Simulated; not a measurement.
## Nb started on a Zn site and a Zn vacancy, 6.56 Å apart on the ideal sites in zincblende ZnS, 63 atoms, charge 0

All numbers come from an electronic-structure code (PAW, plane waves, no spin–orbit coupling) at the single k point (¼, ¼, ¼) without its symmetry partners. The atoms were relaxed with PBEsol in a fixed cell; other functionals are single points on those atoms unless said otherwise. The valence top and gap of the host come from its small cell on a dense mesh, with the band extrema sought between the mesh points, lined up by the mean potential, PBEsol gap 2.09 eV, r²SCAN gap 2.79 eV.

Cell: a = 10.713 Å, b = 10.713 Å, c = 10.713 Å, α = 90.00°, β = 90.00°, γ = 90.00°.

Nearest atoms after relaxation, from the placed atom (for vacancies from the middle of the vacant sites): S at 2.33 Å, S at 2.34 Å, S at 2.34 Å, S at 2.34 Å.

Chemical potentials μ are those of reference phases of the elements at zero temperature by the same functional (the usual solids, diamond for C, grey Sn, and the molecules H2, N2, O2, F2, Cl2, Br2 and S8).

```tsv
functional	E(defect) − E(host) − Σ nμ + q·E_VBM (eV)	monopole (eV)	alignment (eV)	formation energy at E_F = VBM (eV)	moment (μB)	wall time, shared host
PBEsol	3.86	0.00	0.00	3.86	1.0	13 s on NVIDIA GB200 (relaxation)
r²SCAN	3.84	0.00	0.00	3.84	1.0	18 s on NVIDIA GB200
```

r²SCAN one-electron levels near the gap (the ten most localised at most), from the host's valence top:

```csv
level (eV),spin,filling,atoms sharing it,element of the atom with most weight
0.62,up,1.00,3.3,Nb
1.03,up,0.00,3.0,Nb
1.47,down,0.00,2.8,Nb
2.09,down,0.00,2.8,Nb
2.15,up,0.00,3.9,Nb
2.31,up,0.00,3.8,Nb
2.37,up,0.00,3.8,Nb
2.42,down,0.00,3.9,Nb
2.49,down,0.00,3.8,Nb
2.52,down,0.00,3.9,Nb
```

All elements are taken at their own reference at once; growth conditions shift these energies, within the limits that competing phases set.

One k point and a cell of this size can leave errors of several tenths of an eV in such numbers.
